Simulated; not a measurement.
Theory: DFT PBE, scalar-relativistic, plane waves, PAW. Settings: cutoff 420 eV, Γ-centred meshes spaced at most about 0.3 Å⁻¹, and about 0.25 Å⁻¹ or finer for metals (2π included), Gaussian smearing. No spin polarisation.

All energies are static (0 K, no zero-point motion).

Question: Order these relaxed structures of BiO3 by energy, lowest first, with the energy over the lowest of them.
A.

Space group P4_132 (No. 213). a = 6.687 Å, b = 6.687 Å, c = 6.687 Å, α = 90.00°, β = 90.00°, γ = 90.00°
```tsv
atom	site	symmetry	x	y	z
Bi	4a	.32	0.8750	0.1250	0.6250
O	12d	..2	0.6250	0.3099	0.5599
```

B.

Space group P4/mmm (No. 123). a = 3.644 Å, b = 3.644 Å, c = 4.308 Å, α = 90.00°, β = 90.00°, γ = 90.00°
```
atom  site  symmetry       x       y       z
  Bi    1d     4/mmm  0.5000  0.5000  0.5000
   O    2g       4mm  0.0000  0.0000  0.6741
   O    1c     4/mmm  0.5000  0.5000  0.0000
```

Answer: A (0 meV/atom), B (89 meV/atom). Counting O atoms around Bi (those within 1.25 times the shortest such distance or 1.15 times the sum of covalent radii; a plus sign parts nearer from farther groups): A has Bi 6; B has Bi 2+8. B holds O–O pairs (shortest 1.50 Å, as in peroxide); in A the shortest O–O distance is 2.72 Å. Both come from invented guesses. The lowest form computed isn't among them: it has the ReO3 type, space group Pm-3m (No. 221), 18.5 Å³/atom and lies 18 meV/atom below the best shown.

These runs have no spin–orbit coupling, which can matter for Bi. In P4/mmm an odd number of electrons in the primitive cell allows no gap without spin; a larger cell or a magnetic state could open one. A magnetic state wasn't ruled out in cells without spin, among them P4/mmm. Cells relaxed within their symmetry can be saddle points. Some structure types and database cells were kept out of the candidates from the start, so a known form may be missing.
